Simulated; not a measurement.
An input:

```yaml
crystal:
  lattice:
    - [-1.9888283115, 1.9888283115, 1.9888283115]
    - [1.9888283115, -1.9888283115, 1.9888283115]
    - [1.9888283115, 1.9888283115, -1.9888283115]
  atoms:
    - { symbol: Tl, position: [0.0, 0.0, 0.0] }
hamiltonian:
  xc: pbe
  pseudopotentials:
    kind: paw
    paw:
      Tl: "pseudopotentials/Tl.paw"
basis:
  ecutwfc: 420
  fft_grid_basis: typed
kpoints:
  mp_grid: { grid: [6, 6, 6], shift: [0, 0, 0] }
magnetization:
  spin_polarized: false
scf:
  occupations: { method: fermi_dirac, width: 0.1 }
```

Terminal output

```
Engine: dft, aarch64-unknown-linux-gnu
Pseudopotentials: kind: paw
Pseudopotential: Tl, paw, valence charge 13, recommended cutoff 420 eV (normal) 
Functional definition: PBE
  parameter kappa = 0.804
  parameter beta = 0.06672455060314922
  exchange = pbe_x(kappa = kappa, mu = beta*pi^2/3)
  correlation = pbe_c(beta = beta)
Crystal: 1 atoms, lattice volume = 31.467 Å³
Basis set: ecut = 420 eV, 627 PW (Γ)
Bands: 11, of which v1, the nominal top of the filled ones, is band 7 counted from 1 (6 counted from 0)
Symmetry: 48 space group operations
Space group: Im-3m (ITA 229), of the structure as read, at distance tolerance 3.2e-5 Å
k-points: 16 of 216
Non-local potential: Tl, projectors of the file, l = 0: 2, l = 1: 2, l = 2: 2, l = 3: 1
PAW form: soft (Blöchl's): semilocal exchange-correlation on the pseudo side does not see the compensation charge
PAW one-centre angular grid: Tl, 590 points (default); XC on 64 Gauss nodes
Initial density: superposition of atomic densities (neutral atoms: chi_scale 0, normalization atom), corrected by the library's trained network
Initial wavefunctions: pseudopotential atomic-orbital guess
Functional: x = pbe(κ = 0.804, μ = 0.2195149727645171), c = pbe(β = 0.06672455060314922)
SCF iter   1: F=—  HF=-11444.153343 eV  |F-HF|=—  |Δ(HF+E_count)|=         —  Δρ=4.76e-4  dr2=3.16e-5  ethr=1.77e-3  ⟨swp⟩=5.3  Hψ=1098  notcnv=0
SCF iter   2: F=—  HF=-11444.152924 eV  |F-HF|=—  |Δ(HF+E_count)|=   4.20e-4  Δρ=3.56e-4  dr2=3.18e-5  ethr=2.43e-7  ⟨swp⟩=2.9  Hψ=471  notcnv=0
SCF iter   3: F=—  HF=-11444.152924 eV  |F-HF|=—  |Δ(HF+E_count)|=   4.68e-8  Δρ=1.98e-4  dr2=9.48e-6  ethr=2.43e-7  ⟨swp⟩=2.1  Hψ=258  notcnv=0
SCF iter   4: F=—  HF=-11444.152925 eV  |F-HF|=—  |Δ(HF+E_count)|=   1.64e-6  Δρ=5.32e-5  dr2=1.08e-6  ethr=7.29e-8  ⟨swp⟩=1.8  Hψ=187  notcnv=0
iter 5 did not close the SCF: its close was put off for the readings that it lacked (scf_convergence_deferred on its scf_iter line)
SCF iter   5: F=-11444.152925 eV  HF=-11444.152925 eV  |F-HF|=3.20e-8  |Δ(HF+E_count)|=   8.41e-9  Δρ=1.39e-5  dr2=6.03e-8  ethr=8.33e-9  ⟨swp⟩=2.5  Hψ=267  notcnv=0
SCF iter   6: F=-11444.152925 eV  HF=-11444.152925 eV  |F-HF|=2.46e-9  |Δ(HF+E_count)|=   3.70e-8  Δρ=6.21e-6  dr2=1.07e-8  ethr=4.64e-10  ⟨swp⟩=1.0  Hψ=461  notcnv=0
SCF 1 converged in 6 iterations: F = -11444.152925 eV  dr2 = 1.07e-8
SCF converged after 6 iterations
Free energy (F): -11444.152925 eV
Harris-Foulkes:  -11444.152925 eV  (|F-HF|=2.46e-9)
Internal energy: -11444.125750 eV  (E = F + TS)
E sigma→0 (E₀):  -11444.139338 eV
Entropy (-TS):   -0.027175 eV (-27.175 meV/atom)
Fermi energy:    8.995947 eV
--- Per-component energies (eV) ---
  E_band       = -7.789867
  E_kinetic    = 333.040674
  E_local      = -929.464182  (includes V_loc(G=0)·N_el)
  E_nonlocal   = 317.140657
  E_hartree    = 342.885690
  E_xc         = -230.476511
  E_vxc        = -141.768209  (∫ρ·V_xc dr)
  E_paw        = -10164.006133  (= ΣΔE_a)
  E_vpaw       = -272.511839  (= ΣTr[D̂ρ^β])
  E_aug_tail   = 0.000034  (compensation charges beyond the density's cutoff)
  E_ewald      = -1113.245979
  E_smearing   = -0.027175  (= −TS)
  E_closure    = 0.000000  (closes the sum)
  Σ components = -11444.152925   (vs F -11444.152925, Δ=0.00e0)
```

Command:

```sh
dft run input.yaml --threads 4 --pin off --max-ram 8192MiB --backend cpu --events-out ev --progress --plain --runs-dir out
```

On 4 threads of Arm Neoverse V1 (shared host) this took about 0.24 s of wall time and 0.52 s of CPU time, with 0.24 GiB at the peak.
